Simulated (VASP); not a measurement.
Input of a VASP 6.6.1 run:

The input INCAR:

```
SYSTEM = YN
PREC = Accurate
ENCUT = 520
EDIFF = 1E-7
ISMEAR = -1
SIGMA = 0.02
LREAL = .False.
LASPH = .True.
NELM = 100
ALGO = Normal
ISIF = 2
LWAVE = .False.
LCHARG = .False.
GGA = PE
NBANDS = 15
```

The input KPOINTS:

```
Automatic mesh
0
Gamma
  8 8 8
  0 0 0
```

The input POSCAR:

```
YN
1.0
    0.0000000000      2.6337218772      2.7548730835
    2.6337218772      0.0000000000      2.7548730835
    2.6337218772      2.6337218772      0.0000000000
Y N
1 1
Direct
    0.0000000000      0.0000000000      0.0000000000
    0.2500000000      0.2500000000      0.2500000000
```

Potentials or basis: VASP PAW PBE potentials, release 64 (Y_sv, N).

The run is started by

```console
$ cat potpaw_PBE.64/Y_sv/POTCAR potpaw_PBE.64/N/POTCAR > POTCAR
$ mpirun -np 1 vasp_std > vasp.out
```

Task: Estimate the band gap on the k mesh.

Result: 1.90 eV, indirect (least direct gap 2.09 eV).

Task: Predict the pressure.

Result: -4.2 GPa.

Stress tensor (GPa, compression positive):
```
-3.54  0.00  0.00
 0.00 -3.54  0.00
 0.00  0.00 -5.66
```

A k mesh can miss the band edges.

Timing: the PBE single point behind this (2 atoms in its input) took 38 s of wall time on one MPI rank of Intel Xeon Platinum 8488C (Sapphire Rapids). The host was shared with other jobs, which can slow a run.
